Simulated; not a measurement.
Level of theory: DFT PBE, scalar-relativistic, plane waves, PAW. All cells share a 420 eV cutoff and Γ-centred k meshes spaced at most about 0.3 Å⁻¹ (about 0.25 or finer for metals, 2π included). No spin polarisation.

Each guess is relaxed in cell and atoms at zero pressure, on a coarse mesh first where it starts far from rest and then on a converged one. The steps can't lower the symmetry of the start, but it can rise. Energies are static (0 K, no zero-point motion).

This guess for AlRu isn't its lowest structure:

Space group P-6m2 (No. 187). a = 3.028 Å, b = 3.028 Å, c = 2.955 Å, α = 90.00°, β = 90.00°, γ = 120.00°
```tsv
atom	site	symmetry	x	y	z
Al	1a	-6m2	0.0000	0.0000	0.0000
Ru	1f	-6m2	0.6667	0.3333	0.5000
```

Task: What does it relax into?

Result: P-6m2 at 11.7 Å³/atom → P-6m2 at 14.1 Å³/atom. Conventional cell: a = 2.896 Å, c = 3.889 Å. Al is surrounded by 6 Ru at 2.56 Å and 6 Al at 2.90 Å; around Ru lie 6 Al at 2.56 Å and 6 Ru at 2.90 Å.

```cif
data_structure
_symmetry_space_group_name_H-M 'P-6m2'
_symmetry_Int_Tables_number 187
_cell_length_a 2.8960
_cell_length_b 2.8960
_cell_length_c 3.8894
_cell_angle_alpha 90.000
_cell_angle_beta 90.000
_cell_angle_gamma 120.000
_cell_volume 28.25
loop_
_atom_site_label
_atom_site_type_symbol
_atom_site_symmetry_multiplicity
_atom_site_Wyckoff_symbol
_atom_site_fract_x
_atom_site_fract_y
_atom_site_fract_z
_atom_site_occupancy
Al1 Al 1 a 0.00000 0.00000 0.00000 1
Ru1 Ru 1 f 0.66667 0.33333 0.50000 1
```

Task: How far does this end lie above the lowest form of AlRu relaxed in the same way, and what is that form?

Result: It lies 172 meV/atom above the lowest of the 6 forms computed, a structure that the Crystallography Open Database (COD) lists, of the caesium chloride type. Space group Pm-3m (No. 221), cubic, a = 3.003 Å. Around Al lie 8 Ru at 2.60 Å and 6 Al at 3.00 Å; Ru is surrounded by 8 Al at 2.60 Å and 6 Ru at 3.00 Å. That form has 13.5 Å³/atom and no gap on its mesh, nor has the guess's end. Counting all near atoms (those within 1.25 times the shortest distance at each site; a plus sign parts nearer from farther groups), the guess's end has Al 6+6, Ru 6+6 and the lowest form has Al 8+6, Ru 8+6.

Some structure types and database cells were kept out of the candidates from the start, so a known form may be missing.
